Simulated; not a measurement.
Two states of Be4Si3N8

```
CELL_PARAMETERS angstrom
5.03571 -0.12802 -0.00237
-0.14783 5.62766 -0.09567
-0.00223 -0.07781 4.66218
ATOMIC_POSITIONS crystal
N 0.10213 0.14472 0.36783
N 0.91158 0.87987 0.86018
N 0.43625 0.63426 0.87159
N 0.57744 0.37418 0.38321
Be 0.10303 0.62395 0.00975
Be 0.92548 0.37978 0.46596
Be 0.42559 0.13541 0.50573
Be 0.57298 0.87953 0.00077
N 0.08110 0.62460 0.39198
N 0.91647 0.36593 0.88151
N 0.42145 0.12785 0.88750
N 0.58912 0.88788 0.37711
Si 0.08343 0.12983 0.98112
Si 0.92783 0.85007 0.50867
Si 0.41074 0.62441 0.51318
```

Level: PBE; 420 eV; 4×3×4 (shifted by 0, 0, 0.5 steps) mesh; fermi-dirac occupations (width 0.1 eV); the program, fixed geometry.

State A: no moments (no spin polarisation). State B: N4 up, N10 up (collinear spin).

Task: Which state is lower, and how do they differ?

Result: State B is lower by 10.1 meV an atom at zero smearing; in free energy at this smearing B lies -8.4 meV an atom from A.

| state | free energy (meV/atom) | largest moment in a small sphere (μB) | net moment (μB/cell) | gap on mesh (eV) | pressure (GPa) | largest force (eV/Å) |
| --- | --- | --- | --- | --- | --- | --- |
| A | 8.4 | 0.00 | 0.00 | metal | 5.5 | 7.20 |
| B | 0.0 | 0.44 | 1.13 | metal | 6.1 | 7.16 |

Origin: a cell with a point defect, so it need not be a known compound. Caveats: the k mesh is coarse if the cell is a metal; atoms or cell far from equilibrium.

Of two timed runs behind this (inputs of 15 atoms), the shorter took 86 s of wall time and the longer 1.9 min, on 2 threads (processor not recorded). The program was a development build.
